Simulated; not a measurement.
GdP (rocksalt structure)

Method: PBE, scalar-relativistic; collinear spin; PAW, 420 eV, Γ-centred 10×10×10 mesh, 0.05 eV Gaussian smearing. The datasets are the program's generated set soft_2.

```yaml
crystal:
  lattice:
    - [0.00000, 2.86627, 2.86627]
    - [2.86627, 0.00000, 2.86627]
    - [2.86627, 2.86627, 0.00000]
  atoms:
    - { symbol: Gd, position: [0.50000, 0.50000, 0.50000] }
    - { symbol: P, position: [0.00000, 0.00000, 0.00000] }
```

The cell was built from a prototype; rock salt is the usual structure of such lanthanide and actinide compounds.

Magnetic state: ferromagnetic, site spin moments Gd 6.93; P -0.07 μB.

The cell above was scaled in volume, its shape and atoms being fixed by the lattice's symmetry. Energies are counted from the cell above.

```tsv
V (Å³/atom)	ΔE (meV/atom)	P (GPa)	largest moment (μB)
22.25	19.3	5.0	6.92
22.61	9.9	3.5	6.93
23.08	2.4	1.7	6.93
23.55	0.0	0.0	6.93
24.02	2.3	-1.5	6.94
24.49	8.7	-2.9	6.94
25.20	25.5	-4.7	6.94
25.90	49.8	-6.3	6.95
```

Question: What do the points give for the equilibrium volume, the bulk modulus and its pressure derivative (third-order Birch–Murnaghan)?

Answer: V0 = 23.55 Å³/atom, B0 = 79 GPa, B0′ = 3.9.

B0·V0 = 79.2 GPa × 23.55 Å³ = 11.64 eV/atom sets the scale: near the minimum ΔE ≈ ½ B0 V0 x², with x = V/V0 − 1, and a pressure of 0.8 GPa squeezes the volume by about 1 %. At the ends of the curve: x = −5.5 % predicts 17.6 meV/atom and the run gives 19.3; x = +10.0 % predicts 58.3 meV/atom and the run gives 49.8. The lopsidedness is anharmonic: atoms resist being pushed together more than being pulled apart.

Without a U the 4f levels of Gd lie too near the Fermi level, so their share of the states there, and what hangs on it, is overstated. Spin–orbit coupling, which matters for such heavy elements, is left out. Site moments are of spin, integrated over atomic spheres. The run is a metal.

Run times: 8 of the runs behind this (inputs of 2 atoms) took 3 to 10 s of wall time each (median 3.2 s), on 2 threads of Intel Xeon Platinum 8488C (Sapphire Rapids). Launch command: `dft run input.yaml --threads 2 --pin off --max-ram 2662MiB --backend cpu --events-out ev --progress --plain --runs-dir out`. The hosts were shared, so the times are rough. The program was a development build.
